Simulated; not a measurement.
The cell is K₃As built on the BiF3 prototype; cell and atoms were relaxed with r2SCAN. Space group Fm-3m (No. 225), cubic; conventional cell a = 8.054 Å, 32.66 Å³ an atom. K has 4 K at 3.49 Å and 4 As at 3.49 Å; K has 8 K at 3.49 Å and 6 As at 4.03 Å; As has 14 K at 3.49–4.03 Å.

```xyz
4
Lattice="0.0000 4.0271 4.0271 4.0271 0.0000 4.0271 4.0271 4.0271 0.0000" Properties=species:S:1:pos:R:3 pbc="T T T"
K     2.0136    2.0136    2.0136
K     6.0407    6.0407    6.0407
K     4.0271    4.0271    4.0271
As    0.0000    0.0000    0.0000
```

5 runs of a plane-wave code on this cell differ in the functional (and in the settings that go with it). Levels are in eV from each run's valence top; v1 is the last filled band, c1 the first empty one.

Run A, mean stress -1.4 GPa (compression positive):
```
point      v5     v3     v1    c1    c2    c3
    Γ  -13.79  -0.05  -0.05  0.46  2.79  2.79
    X  -13.79  -1.05   0.00  1.70  2.17  4.16
    U  -13.79  -0.83  -0.06  2.06  2.83  4.17
    L  -13.84  -1.20  -0.14  2.63  3.55  3.79
    W  -13.79  -0.63  -0.21  2.08  3.40  3.40
```

Run B, mean stress 0.0 GPa (compression positive):
```
point      v5     v3     v1    c1    c2    c3
    Γ  -14.94  -0.03  -0.03  1.59  3.79  3.79
    X  -14.93  -1.01   0.00  2.75  3.25  5.36
    U  -14.93  -0.79  -0.06  3.13  3.92  5.38
    L  -14.98  -1.14  -0.13  3.78  4.81  4.84
    W  -14.94  -0.59  -0.19  3.14  4.52  4.52
```

Run C, mean stress +0.8 GPa (compression positive):
```
point      v5     v3     v1    c1    c2    c3
    Γ  -13.93  -0.04  -0.04  0.67  2.89  2.89
    X  -13.93  -1.01   0.00  1.87  2.32  4.28
    U  -13.93  -0.80  -0.06  2.22  2.97  4.32
    L  -13.98  -1.15  -0.13  2.80  3.74  3.90
    W  -13.94  -0.60  -0.20  2.24  3.53  3.53
```

Run D, mean stress +2.1 GPa (compression positive):
```
point      v5     v3     v1    c1     c2     c3
    Γ  -18.97   0.00   0.00  6.40   9.16   9.16
    X  -18.96  -1.33  -0.08  7.63   8.36  11.25
    U  -18.97  -1.05  -0.12  8.13   9.16  11.02
    L  -19.02  -1.48  -0.16  8.80  10.13  10.13
    W  -18.97  -0.78  -0.29  8.17   9.93   9.93
```

Run E, mean stress +0.3 GPa (compression positive):
```
point      v5     v3     v1    c1    c2    c3
    Γ  -15.24   0.00   0.00  1.91  4.41  4.41
    X  -15.24  -1.11  -0.01  3.21  3.76  5.97
    U  -15.24  -0.88  -0.06  3.62  4.46  5.95
    L  -15.29  -1.27  -0.12  4.17  5.37  5.40
    W  -15.25  -0.65  -0.22  3.65  5.09  5.09
```

**Question.** Match the runs to LDA, PBE, r2SCANh, PBE0, Hartree-Fock.

**Answer.** A is LDA, B is r2SCANh, C is PBE, D is Hartree-Fock, E is PBE0. In order of the gap: LDA 0.46, PBE 0.67, r2SCANh 1.59, PBE0 1.91, Hartree-Fock 6.40 eV.

Spin-unpolarised throughout. Whether this structure exists isn't addressed.

The runs are scalar-relativistic, without spin-orbit coupling.

The program warns that its thresholds are loose for a hybrid's stress.

The meshes of the hybrids are coarse, so their gaps aren't converged to the digits shown.

Cost: 7 timed runs behind this (inputs of 4 atoms) needed 2.4 s to 2 min of wall time each (median 16 s), on 2 threads of Arm Neoverse V1. For example: LDA single point, 2.4 s; PBE band structure, 4 s; PBE relaxation, 9.7 s; r2SCAN relaxation, 16 s; PBE0 single point, 70 s; r2SCANh single point, 2 min. Launch command: `dft run input.yaml --threads 2 --pin off --max-ram 2211MiB --backend cpu --events-out ev --progress --plain --runs-dir out`. The times give a sense of scale, and aren't a controlled comparison. The hosts were shared, and the program was a development build.
